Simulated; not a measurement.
The cell is Ba₂SeS, ordered on the rocksalt lattice (R-3m) with 4 atoms a cell; cell and atoms were relaxed with r2SCAN. It is trigonal, R-3m (No. 166); a = 4.620 Å, c = 22.648 Å in the conventional setting, 34.88 Å³ an atom. Around S lie 6 Ba at 3.23 Å; around Se lie 6 Ba at 3.30 Å; around Ba lie 3 S at 3.23 Å and 3 Se at 3.30 Å.

```cif
data_structure
_symmetry_space_group_name_H-M 'R-3m:H'
_symmetry_Int_Tables_number 166
_cell_length_a 4.6197
_cell_length_b 4.6197
_cell_length_c 22.6484
_cell_angle_alpha 90.000
_cell_angle_beta 90.000
_cell_angle_gamma 120.000
_cell_volume 418.60
loop_
_atom_site_label
_atom_site_type_symbol
_atom_site_symmetry_multiplicity
_atom_site_Wyckoff_symbol
_atom_site_fract_x
_atom_site_fract_y
_atom_site_fract_z
_atom_site_occupancy
S1 S 3 a 0.00000 0.00000 0.00000 1
Se1 Se 3 b 0.66667 0.33333 0.83333 1
Ba1 Ba 6 c 0.33333 0.66667 0.91933 1
```

4 runs of the program on this cell differ in the functional (and in the settings that go with it). Levels are in eV from each run's valence top; v1 is the last filled band, c1 the first empty one.

Run A, mean stress -0.3 GPa (compression positive):

| point | v5 | v3 | v1 | c1 | c2 | c3 |
| --- | --- | --- | --- | --- | --- | --- |
| Γ | -1.17 | -0.05 | 0.00 | 4.19 | 4.72 | 4.72 |
| T | -1.16 | -0.88 | -0.42 | 4.74 | 4.93 | 5.48 |
| H₂ | -1.38 | -0.78 | -0.70 | 4.64 | 4.81 | 6.00 |

Run B, mean stress +0.1 GPa (compression positive):

| point | v5 | v3 | v1 | c1 | c2 | c3 |
| --- | --- | --- | --- | --- | --- | --- |
| Γ | -1.07 | -0.04 | 0.00 | 3.26 | 3.74 | 3.74 |
| T | -1.11 | -0.80 | -0.42 | 3.79 | 3.96 | 4.44 |
| H₂ | -1.27 | -0.71 | -0.64 | 3.69 | 3.85 | 4.94 |

Run C, mean stress 0.0 GPa (compression positive):

| point | v5 | v3 | v1 | c1 | c2 | c3 |
| --- | --- | --- | --- | --- | --- | --- |
| Γ | -1.07 | -0.05 | 0.00 | 3.89 | 4.17 | 4.17 |
| T | -1.08 | -0.80 | -0.40 | 4.23 | 4.39 | 4.89 |
| H₂ | -1.26 | -0.71 | -0.64 | 4.09 | 4.27 | 5.39 |

Run D, mean stress -0.3 GPa (compression positive):

| point | v5 | v3 | v1 | c1 | c2 | c3 |
| --- | --- | --- | --- | --- | --- | --- |
| Γ | -1.20 | -0.05 | 0.00 | 4.84 | 5.44 | 5.44 |
| T | -1.20 | -0.91 | -0.44 | 5.44 | 5.63 | 6.21 |
| H₂ | -1.43 | -0.81 | -0.73 | 5.35 | 5.52 | 6.71 |

Question: Match the runs to PBE, r2SCAN, HSE06, PBE0.

Answer: A is HSE06, B is PBE, C is r2SCAN, D is PBE0. In order of the gap: PBE 2.08, r2SCAN 2.43, HSE06 2.93, PBE0 3.61 eV.

Simulation only: spin-unpolarised, and no claim that this is the phase found in nature.

The runs are scalar-relativistic, without spin-orbit coupling.

The program warns that its thresholds are loose for a hybrid's stress.

Wall times with 4 atoms in the input: PBE band structure, 23 s; r2SCAN single point, 39 s; PBE relaxation, 68 s; r2SCAN relaxation, 1.7 min; PBE0 single point, 8 min; HSE06 single point, 11 min. They ran on 2 threads (processor not recorded). Launch command: `dft run input.yaml --threads 2 --pin off --max-ram 2211MiB --backend cpu --events-out ev --progress --plain --runs-dir out`. The times give a sense of scale, and aren't a controlled comparison. The program was a development build.
